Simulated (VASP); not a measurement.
A run of VASP 6.6.1 is set up as follows.

Contents of INCAR:

```
PREC = Accurate
ENCUT = 520
EDIFF = 1E-6
ISMEAR = 0
SIGMA = 0.03
LREAL = False
LASPH = True
NELM = 120
ALGO = Fast
ISIF = 2
LWAVE = False
LCHARG = False
LDIPOL = True
IDIPOL = 3
DIPOL = 0.5 0.5 0.500
GGA = PE
IBRION = 2
NSW = 90
EDIFFG = -0.01
KPAR = 4
```

File KPOINTS:

```
Automatic mesh
0
Gamma
  8 5 1
```

Contents of POSCAR:

```
CaO
1.0
    3.4209260200      0.0000000000      0.0000000000
    0.0000000000      4.8379200000      0.0000000000
    0.0000000000      0.0000000000     28.8418107500
Ca O
5 5
Direct
    0.0000000000      0.0000000000      0.3813907600
    0.5000000000      0.5000000000      0.4406962600
    0.0000000000      0.0000000000      0.5000017500
    0.5000000000      0.5000000000      0.5593072500
    0.0000000000      0.0000000000      0.6186092400
    0.0000000000      0.5000000000      0.3813907600
    0.5000000000      0.0000000000      0.4406962600
    0.0000000000      0.5000000000      0.5000017500
    0.5000000000      0.0000000000      0.5593072500
    0.0000000000      0.5000000000      0.6186092400
```

Potentials or basis: VASP PAW PBE potentials, release 64 (Ca_sv, O).

The run is started by

```console
$ cat potpaw_PBE.64/Ca_sv/POTCAR potpaw_PBE.64/O/POTCAR > POTCAR
$ mpirun -np 4 vasp_std > vasp.out
```

Q: What does it give for the energy gained by relaxing?

A: 29.2 meV/atom.

Q: Predict the band gap on the k mesh.

A: 1.99 eV, direct.

Final structure:
```
CELL_PARAMETERS angstrom
3.42093 0.00000 0.00000
0.00000 4.83792 0.00000
0.00000 0.00000 28.84181
ATOMIC_POSITIONS crystal
Ca 0.00000 0.00000 0.38518
Ca 0.50000 0.50000 0.43849
Ca 0.00000 0.00000 0.50000
Ca 0.50000 0.50000 0.56151
Ca 0.00000 0.00000 0.61482
O 0.00000 0.50000 0.38590
O 0.50000 0.00000 0.43827
O 0.00000 0.50000 0.50000
O 0.50000 0.00000 0.56173
O 0.00000 0.50000 0.61410
```

A hybrid or GW would open this gap; PBE tends to underestimate it.

The PBE relaxation behind this (10 atoms in its input) took 20 min of wall time on 4 MPI ranks of Intel Xeon 6975P-C (Granite Rapids). The host was shared with other jobs.
